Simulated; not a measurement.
## Run, CaNiS2

The input, for the program (plane waves, PAW):

```yaml
crystal:
  lattice:
    - [4.240428, -0.02206, 0.013911]
    - [-0.02206, 4.289121, -0.0246]
    - [0.027926, -0.049383, 8.424857]
  atoms:
    - { symbol: S, position: [0.726206, 0.269178, 0.481743] }
    - { symbol: S, position: [0.270208, 0.74957, 0.499857] }
    - { symbol: S, position: [0.204984, 0.272197, 0.17146] }
    - { symbol: S, position: [0.751658, 0.737412, 0.822156] }
    - { symbol: Ca, position: [0.262412, 0.223251, 0.783687] }
    - { symbol: Ca, position: [0.729662, 0.743784, 0.20794] }
    - { symbol: Ni, position: [0.251314, 0.257987, 0.402812] }
    - { symbol: Ni, position: [0.729419, 0.728042, 0.599538] }
kpoints:
  mp_grid: { grid: [4, 4, 2], shift: [0.5, 0.0, 0.5] }
magnetization:
  spin_polarized: false
scf:
  occupations: { method: methfessel_paxton, width: 0.0559 }
  lower_state_search: "off"
  max_iter: 200
hamiltonian:
  pseudopotentials: { kind: paw }
  xc: { exchange: { rpbe: 0.14, b88: 0.86 }, correlation: lyp }
basis:
  ecutwfc: 420
  fft_grid_basis: typed
output:
  forces: true
  stress: true
  eigenvalues: true
  bader: true
  populations: true
  elf: true
  write_potential: true
  volumetric_format: npy
  dos:
    e_range: [-12, 8]
    de: 0.05
    projected: { site_lists: { Ca: [Ca], Ni: [Ni], S: [S] } }
checkpoint:
  read: saved_state
```

The run starts from an earlier solution of this cell. 

Excerpt of what it printed:

```
Pseudopotentials: kind: paw
Pseudopotential: S, paw, valence charge 6, recommended cutoff 420 eV (normal), S.paw
Pseudopotential: Ca, paw, valence charge 10, recommended cutoff 420 eV (normal), Ca.paw
Pseudopotential: Ni, paw, valence charge 18, recommended cutoff 420 eV (normal), Ni.paw
Functional definition: unnamed
  exchange = 0.14*rpbe_x + 0.86*b88_x
  correlation = lyp_c
Crystal: 8 atoms, lattice volume = 153.218 Å³
Basis set: ecut = 420 eV, 2977 PW (Γ), exchange–correlation on 60×60×120 points (8 copies of the dense FFT grid, shifted against one another)
Bands: 48, of which v1, the nominal top of the filled ones, is band 40 counted from 1 (39 counted from 0)
Symmetry: 1 space group operations
Space group: P1 (ITA 1), of the structure as read, at distance tolerance 5.4e-5 Å
k-points: 16 of 32 (time reversal used)
Initial density: read from a saved state, or passed on in memory by an earlier SCF of this step, an earlier step, the calling program or the single point that the run made first
Functional: x = 0.14 rpbe + 0.86 b88, c = lyp
SCF iter   1: F=—  Δρ=1.94e-3  dr2=5.73e-3
SCF iter   2: F=—  S|Δr|=    0.00e0  Δρ=8.17e-4  dr2=9.75e-4
SCF iter   3: F=—  S|Δr|=    0.00e0  Δρ=4.85e-4  dr2=6.22e-4
SCF iter   4: F=—  S|Δr|=    0.00e0  Δρ=1.82e-4  dr2=1.33e-4
SCF iter   5: F=—  S|Δr|=    0.00e0  Δρ=6.63e-5  dr2=9.37e-6
SCF iter   6: F=—  S|Δr|=    0.00e0  Δρ=3.22e-5  dr2=1.25e-6
SCF iter   7: F=—  S|Δr|=    0.00e0  Δρ=1.35e-5  dr2=2.40e-7
SCF iter   8: F=—  S|Δr|=    0.00e0  Δρ=1.04e-5  dr2=1.35e-7
SCF iter   9: F=-18974.0002 eV  S|Δr|=    0.00e0  Δρ=4.39e-6  dr2=2.48e-8
Free energy (F): -18974.0002 eV
Harris-Foulkes:  -18974.0002 eV  (|F-HF|=1.92e-8)
Internal energy: -18973.9981 eV  (E = F + TS)
E sigma→0 (E₀):  -18973.9997 eV
Entropy (-TS):   -0.0020 eV (-0.254 meV/atom)
Fermi energy:    9.4801 eV
Step filling:    the computed levels leave a gap of 0.0366 eV = 0.7 smearing widths at the electron count; against every level under it full and every level over it empty, smearing changes F+E_penalty+E_count by -0.171 meV and its σ→0 estimate by +0.337 meV
--- Per-component energies (eV) ---
  E_band       = -1099.7653
  E_kinetic    = 1567.7888
  E_local      = -14938.9372  (includes V_loc(G=0)·N_el)
  E_nonlocal   = 1511.5413
  E_hartree    = 6432.5257
  E_xc         = -829.6679
  E_vxc        = -902.7947  (∫ρ·V_xc dr)
  E_paw        = -7438.7106  (= ΣΔE_a)
  E_vpaw       = -1202.4274  (= ΣTr[D̂ρ^β])
  E_aug_tail   = 0.0009  (compensation charges beyond the density's cutoff)
  E_ewald      = -5278.6243
  E_core_change = 0.0851  (= ΣΔE_core)
  E_smearing   = -0.0020  (= −TS)
--- Forces (eV/Å), atoms counted from 1 ---
  atom   1  S      1.3722    -0.5987     0.6485
  atom   2  S     -1.4166     0.7448    -0.0418
  atom   3  S     -0.3051    -0.0457    -5.3877
  atom   4  S      0.3499     0.1978     7.2625
  atom   5  Ca    -0.0806     0.0298     0.4497
  atom   6  Ca    -0.0690     0.0760    -0.5050
  atom   7  Ni    -0.6207    -0.7018     3.2596
  atom   8  Ni     0.7698     0.2978    -5.6858
--- Stress (GPa, compression-positive) ---
        7.0109       0.0427       3.4002
        0.0427       3.4785       1.1448
        3.4002       1.1448      25.6275
  P = ⅓ Tr σ = 12.0390 GPa (120.390 kbar)
--- Bader charges: 8 sites ---
  site symbol  charge [e]  shift [e]
     0      S     -0.6806     0.0000
     1      S     -0.6916     0.0006
     2      S     -1.1789     0.0036
     3      S     -1.1573     0.0058
     4     Ca      1.4867     0.0000
     5     Ca      1.4881     0.0001
     6     Ni      0.3834     0.0032
     7     Ni      0.3502     0.0056
```

Origin: a cell with some sites substituted, so it need not be a known compound. Caveats: no spin polarisation, so a magnetic state may lie lower; the k mesh is coarse if the cell is a metal; atoms or cell far from equilibrium; forces of this functional can be a tenth off on these datasets.

Run time: the run behind this (8 atoms in its input) took 1.8 min of wall time on one thread (processor not recorded). The program was a development build.
